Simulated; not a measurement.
# CaTa2N4 in 7 trial structures

CaTa2N4 was placed in 7 structures, borrowed from other compounds or built from prototypes, and relaxed with PBEsol and then r2SCAN+rVV10, symmetry kept. Energies are static, from a final single point; gaps are the least over its mesh and special points. Simulated, non-magnetic, generated structures, which need not be known phases.

```csv
start,ends in,volume (Å³/atom),"energy, r2SCAN+rVV10 (meV/atom)","gap, r2SCAN+rVV10 (eV)",shaken (PBEsol)
MnGa2S4 type (No. 82),I-4,17.39,136,3.26,returns (7 atoms)
GeSb2Te4 type (No. 160),R3m,12.57,141,1.96,returns (7 atoms)
TiCr2S4 type (No. 12),C2/m,13.34,0,2.04,returns (7 atoms)
MgIn2Se4 type (No. 166),R-3m,13.94,158,0.82,returns (7 atoms)
SrAl2Te4 type (No. 97),I422,15.64,509,0.95,falls 556 meV
CaY2Te4 type (No. 10),P2/m,13.44,43,0.73,returns (7 atoms)
CdGa2S4 type (No. 82),I-4,17.40,136,3.26,returns (7 atoms)
```
Energies count from the lowest cell; the last column tells what a randomly displaced small cell does when relaxed without symmetry, which tests only the distortions that fit it.

Of the symmetric cells the lowest is the one started from TiCr2S4 type (No. 12), which ends in C2/m (No. 12), 43 meV an atom below the next (CaY2Te4 type (No. 10)). With PBEsol alone and the shaken cells counted, the lowest of the cells computed is the shaken one from SrAl2Te4 type (No. 97) (C2/m), about 55 meV an atom below the lowest symmetric cell, that from TiCr2S4 type (No. 12). Other structures, not tried here, could lie lower.

The start from MnGa2S4 type (No. 82) relaxes into the same structure as CdGa2S4 type (No. 82). The cells shaken are PBEsol's, whose volumes can differ from those tabled by ten per cent. The falls are PBEsol's, in meV an atom on the shaken cell's own mesh; a cell that falls isn't a minimum, and its place in the table may change once it distorts.

The cells in order of energy (the first three):
- TiCr2S4 type (No. 12): C2/m, 13.34 Å³ an atom. Ca has 6 N at 2.45–2.46 Å; Ta has 6 N at 1.96–2.28 Å; N has 3 Ta at 1.96–2.27 Å and 2 Ca at 2.46 Å; N has 3 Ta at 1.99–2.28 Å and 1 Ca at 2.45 Å.
- CaY2Te4 type (No. 10): P2/m, 13.44 Å³ an atom. Around Ca lie 6 N at 2.48–2.49 Å; around Ta lie 6 N at 2.07–2.12 Å; around Ta lie 6 N at 2.09 Å; around N lie 3 Ta at 2.09–2.12 Å and 2 Ca at 2.48 Å; around N lie 3 Ta at 2.07–2.09 Å and 1 Ca at 2.49 Å.
- CdGa2S4 type (No. 82): I-4, 17.40 Å³ an atom. Ca has 4 N at 2.43 Å; Ta has 4 N at 1.92 Å; Ta has 4 N at 1.94 Å; N has 2 Ta at 1.92–1.94 Å and 1 Ca at 2.43 Å.

The lowest symmetric cell:
```xyz
7
Lattice="6.1261 -1.5724 0.3163 6.1261 1.5724 0.3163 -2.4259 0.0000 4.7214" Properties=species:S:1:pos:R:3 pbc="T T T"
Ca    0.0000    0.0000    0.0000
Ta    2.7753    0.0000    1.4895
Ta    7.0510    0.0000    3.8645
N     4.2427    0.0000    0.1931
N     5.5836    0.0000    5.1609
N     0.6662    0.0000    2.3526
N     9.1601    0.0000    3.0015
```

Spin-orbit coupling is left out, which matters wherever the heavy atoms make up the band edges.

Wall-clock times with 7 atoms in the input: r2SCAN+rVV10 single point (7 runs), 17 to 30 s each; r2SCAN+rVV10 relaxation (7 runs), 31 s to 2.4 min each; PBEsol relaxation (14 runs), 22 s to 3.1 min each. They ran on 4 threads of Arm Neoverse V1 or Arm Neoverse V2. Launch command: `dft run input.yaml --threads 4 --pin off --max-ram 4608MiB --backend cpu --events-out ev --progress --plain --runs-dir out`. Each time covers all that its run computed. The hosts were shared, so the times are rough. The program was a development build.
